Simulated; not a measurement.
**Strain and the gap of NaScSe2 (ordering on rocksalt)**

An ordered 4-atom cell of NaScSe2 on the rocksalt lattice (R-3m), relaxed with r2SCAN. Space group R-3m (No. 166), trigonal; conventional cell a = 3.927 Å, c = 20.638 Å, 22.96 Å³ an atom. Na has 6 Se at 2.98 Å; Sc has 6 Se at 2.72 Å; Se has 3 Sc at 2.72 Å and 3 Na at 2.98 Å.

The axes x, y and z are those of this cell:
```
CELL_PARAMETERS angstrom
1.96333 1.13353 6.87932
-1.96333 1.13353 6.87932
0.00000 -2.26706 6.87932
ATOMIC_POSITIONS crystal
Na 0.00000 0.00000 0.00000
Sc 0.50000 0.50000 0.50000
Se 0.23988 0.23988 0.23988
Se 0.76012 0.76012 0.76012
```

Unstrained: With PBE the valence top lies at Γ and the conduction bottom at F, 1.277 eV higher; the smallest vertical gap, at Γ, is 1.935 eV. With r2SCAN the valence top lies at Γ and the conduction bottom at F, 1.652 eV higher; the smallest vertical gap, at Γ, is 2.307 eV. Meshes: PBE 8×8×8, r2SCAN 8×8×8. Strains are changes of length per length. After each strain the atoms were relaxed again with r2SCAN within the symmetry that the strain leaves, so tilts or polar shifts that break it weren't tested; points keep the names that they have in the unstrained zone. These are computed values for a spin-unpolarised cell that may be hypothetical; none is a measurement.

Changes of the least gap in eV (an overlap counts as a negative gap):
```csv
strain,volume change (%),space group,PBE,r2SCAN,"energy rise, r2SCAN (meV/atom)"
isotropic +1.5 % on every length,+4.6,R-3m,+0.098,+0.097,6.7
uniaxial -2.5 % along z,-2.5,R-3m,+0.013,+0.015,3.4
isotropic -2.5 % on every length,-7.3,R-3m,-0.194,-0.193,21.1
uniaxial +3.0 % along x,+3.0,C2/m,+0.029,+0.025,6.4
```

Isotropic +1.5 % on every length. r2SCAN: the gap goes from 1.652 to 1.749 eV (+0.097 eV); with r2SCAN the top three valence levels at Γ, grouped 2+1 from the top over 403 meV, become 2+1 over 359 meV. Stress change with r2SCAN, compression positive: xx -2.11, yy -2.11, zz -1.60 GPa. For r2SCAN, dE_g/d ln V = 2.2 eV over this step.

Uniaxial -2.5 % along z, other directions held. r2SCAN: the gap goes from 1.652 to 1.667 eV (+0.015 eV); with r2SCAN the top three valence levels at Γ, grouped 2+1 from the top over 403 meV, become 2+1 over 245 meV. Stress change with r2SCAN, compression positive: xx +0.68, yy +0.68, zz +1.93 GPa.

Isotropic -2.5 % on every length. r2SCAN: the gap goes from 1.652 to 1.459 eV (-0.193 eV); with r2SCAN the top three valence levels at Γ, grouped 2+1 from the top over 403 meV, become 2+1 over 478 meV. Stress change with r2SCAN, compression positive: xx +4.61, yy +4.61, zz +3.72 GPa. For r2SCAN, dE_g/d ln V = 2.5 eV over this step.

Uniaxial +3.0 % along x, other directions held. r2SCAN: the gap goes from 1.652 to 1.677 eV (+0.025 eV); with r2SCAN the top three valence levels at Γ, grouped 2+1 from the top over 403 meV, become 1+1+1 over 359 meV. Stress change with r2SCAN, compression positive: xx -2.88, yy -0.76, zz -0.64, yz -0.16 GPa.

The runs are scalar-relativistic, without spin-orbit coupling.

The splittings at Γ are without spin-orbit coupling, which regroups them where it is of like size or larger.

Wall time of the runs with 4 atoms in the input: PBE single point (5 runs), 10 to 31 s each; r2SCAN single point (5 runs), 23 to 62 s each. They ran on 2 threads of Arm Neoverse N1. Launch command: `dft run input.yaml --threads 2 --pin off --max-ram 2211MiB --backend cpu --events-out ev --progress --plain --runs-dir out`. This isn't a like-for-like benchmark. The hosts were shared, so the times are rough. The program was a development build.
